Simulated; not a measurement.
**What strain does to CsCl (rocksalt)**

CsCl in the rocksalt structure, relaxed with r2SCAN in a PAW code. The symmetry is Fm-3m (No. 225, cubic); a = 7.005 Å in the conventional setting, 42.96 Å³ an atom. Cs is surrounded by 6 Cl at 3.50 Å; Cl is surrounded by 6 Cs at 3.50 Å.

The axes x, y and z are those of this cell:
```
Cs Cl
1.0
     0.00000    3.50229    3.50229
     3.50229    0.00000    3.50229
     3.50229    3.50229    0.00000
Cs Cl
1 1
Direct
  0.00000 0.00000 0.00000
  0.50000 0.50000 0.50000
```

Unstrained: The PBE gap is indirect, 4.925 eV (X to Γ), below the direct gap of 4.946 eV at Γ. r2SCAN gives an indirect gap of 5.486 eV, from X to Γ; the least direct gap is 5.510 eV at Γ. HSE06 gives an indirect gap of 6.170 eV, from X to Γ; the least direct gap is 6.198 eV at Γ. Meshes: PBE 6×6×6, r2SCAN 6×6×6, HSE06 4×4×4. Strains are changes of length per length. After each strain the atoms were relaxed again with r2SCAN within the symmetry that the strain leaves, so tilts or polar shifts that break it weren't tested; points keep the names that they have in the unstrained zone. Spin-unpolarised throughout. Whether this structure exists isn't addressed.

Changes of the least gap in eV (an overlap counts as a negative gap):

| strain | volume change (%) | space group | PBE | r2SCAN | HSE06 | energy rise, r2SCAN (meV/atom) |
| --- | --- | --- | --- | --- | --- | --- |
| epitaxial -2.11 % in the plane normal to [111], free normal strain +2.73 % | -1.6 | R-3m | +0.025 | +0.027 | +0.028 | 1.9 |
| uniaxial -5.7 % along x | -5.7 | I4/mmm | -0.029 | -0.046 | -0.042 | 19.8 |
| uniaxial -3.72 % along z | -3.7 | I4/mmm | +0.002 | -0.008 | -0.008 | 7.7 |

Epitaxial -2.11 % in the plane normal to [111], free normal strain +2.73 %. HSE06: the gap goes from 6.170 to 6.198 eV (+0.028 eV). Stress change with r2SCAN, compression positive: xx +0.21, yy +0.21, zz +0.21, xy -0.11, xz -0.11, yz -0.11 GPa.

Uniaxial -5.7 % along x, other directions held. HSE06: the gap goes from 6.170 to 6.128 eV (-0.042 eV). Stress change with r2SCAN, compression positive: xx +2.95, yy +0.30, zz +0.30 GPa.

Uniaxial -3.72 % along z, other directions held. HSE06: the gap goes from 6.170 to 6.162 eV (-0.008 eV). Stress change with r2SCAN, compression positive: xx +0.19, yy +0.19, zz +1.66 GPa.

The runs are scalar-relativistic, without spin-orbit coupling.

The meshes of the hybrids are coarse, so their gaps aren't converged to the digits shown.

Wall times with 2 atoms in the input: PBE single point (4 runs), 0.52 to 0.8 s each; r2SCAN single point (4 runs), 1.3 to 1.9 s each; HSE06 single point (4 runs), 16 to 18 s each. They ran on 2 to 4 threads of Arm Neoverse V2 (where recorded). Launch command of the longest: `dft run input.yaml --threads 4 --pin off --max-ram 3686MiB --backend cpu --events-out ev --progress --plain --runs-dir out`. This isn't a like-for-like benchmark. Some hosts were shared, and the program was a development build.
